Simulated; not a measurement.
These are results of an electronic-structure code, DFT PBE+D3(BJ), scalar-relativistic, plane waves, PAW, not measurements. All cells share a 420 eV cutoff and Γ-centred k meshes spaced at most about 0.3 Å⁻¹ (about 0.25 or finer for metals, 2π included). Spin is collinear in cells that carry moments; the others ran without spin or lost their moments.

Each guess is relaxed in cell and atoms at zero pressure, on a coarse mesh first where it starts far from rest and then on a converged one. The steps can't lower the symmetry of the start, but it can rise. Energies are static (0 K, no zero-point motion).

Two unrelaxed guesses for HClF2:

Guess 1.

```
CELL_PARAMETERS angstrom
3.43643 0.00000 0.00000
0.00000 3.43643 0.00000
0.00000 0.00000 4.84419
ATOMIC_POSITIONS crystal
H 0.50000 0.50000 0.50000
Cl 0.00000 0.00000 0.00000
F 0.00000 0.00000 0.50000
F 0.50000 0.50000 0.00000
```

Guess 2.

```
CELL_PARAMETERS angstrom
2.93891 0.00000 0.00000
0.00000 2.93891 0.00000
0.00000 0.00000 6.22608
ATOMIC_POSITIONS crystal
H 0.00000 0.00000 0.00000
Cl 0.00000 0.00000 0.50000
F 0.50000 0.50000 0.23411
F 0.50000 0.50000 0.76589
```

Task: Do they relax into the same structure? If not, which is lower?

Result: No. Guess 1 ends lower, by 135 meV/atom. Guess 1: P4/mmm at 14.3 Å³/atom → P4/mmm at 20.9 Å³/atom; Guess 2: P4/mmm at 13.4 Å³/atom → P4/mmm at 11.8 Å³/atom. Counting F atoms around Cl and H (those within 1.25 times the shortest such distance or 1.15 times the sum of covalent radii; the shortest distance is added where it is long for a bond), the end of guess 1 has H 2 from 1.7 Å, Cl 2 and the end of guess 2 has H 8 from 2.0 Å, Cl 8 from 3.3 Å. End of guess 1. Conventional cell: a = 4.889 Å, c = 3.495 Å. Around H lie 2 F at 1.75 Å (long contacts); Cl is surrounded by 2 F at 1.75 Å; F on its first site is surrounded by 2 Cl at 1.75 Å; 1 more site not described. End of guess 2. Conventional cell: a = 2.487 Å, c = 7.598 Å. Around H lie 8 F at 2.01 Å and 4 H at 2.49 Å (long contacts); Cl has 4 Cl at 2.49 Å; around F lie 1 F at 1.94 Å, 4 H at 2.01 Å and 4 F at 2.49 Å (long contacts).

Ends held by symmetry can be saddle points. Neither end is the lowest form computed: that has space group P6/mmm (No. 191) and lies 0.86 eV/atom below the better end. Even the lowest of the cells shown lies +0.09 eV/atom against the elements. With hydrogen, zero-point motion can shift such differences by 10 meV/atom or more. A magnetic state wasn't ruled out in cells without spin, among them P4/mmm at 20.9 Å³/atom. Another magnetic order may lie lower. Some structure types and database cells were kept out of the candidates from the start, so a known form may be missing.
